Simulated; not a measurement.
# GaP (F-43m) at 3 levels of theory

One geometry, relaxed with PBE; plane waves with PAW potentials, scalar-relativistic. No spin polarisation. Gaps are the least over mesh and band path; pressure is positive in compression, and isn't given for hybrids.

```cif
data_structure
_symmetry_space_group_name_H-M 'F-43m'
_symmetry_Int_Tables_number 216
_cell_length_a 5.5053
_cell_length_b 5.5053
_cell_length_c 5.5053
_cell_angle_alpha 90.000
_cell_angle_beta 90.000
_cell_angle_gamma 90.000
_cell_volume 166.86
loop_
_atom_site_label
_atom_site_type_symbol
_atom_site_symmetry_multiplicity
_atom_site_Wyckoff_symbol
_atom_site_fract_x
_atom_site_fract_y
_atom_site_fract_z
_atom_site_occupancy
Ga1 Ga 4 a 0.00000 0.00000 0.00000 1
P1 P 4 d 0.25000 0.25000 0.75000 1
```

| level | cutoff (eV) | k mesh | gap (eV) | pressure (GPa) |
| --- | --- | --- | --- | --- |
| PBE | 420 | 8×8×8 | 1.58 | 0.0 |

Question: What comes out on the same cell with r2SCAN, HSE06?

Answer:
```csv
level,cutoff (eV),k mesh,gap (eV),pressure (GPa)
r2SCAN,500,8×8×8,1.89,-2.4
HSE06,420,6×6×6,2.35,-
```

The cell was reached from a generator's guess, though it ends in a space group that the part of the Crystallography Open Database at hand lists for this formula.

Wall times with 2 atoms in the input, where recorded: PBE cell relaxation (2 runs), 5.4 to 7 s each; PBE single point, 26 s; r2SCAN single point, 32 s; HSE06 single point, 5 min. They ran on one thread of Arm Neoverse V1. This isn't a like-for-like benchmark. The hosts were shared, so the times are rough. The program was a development build.
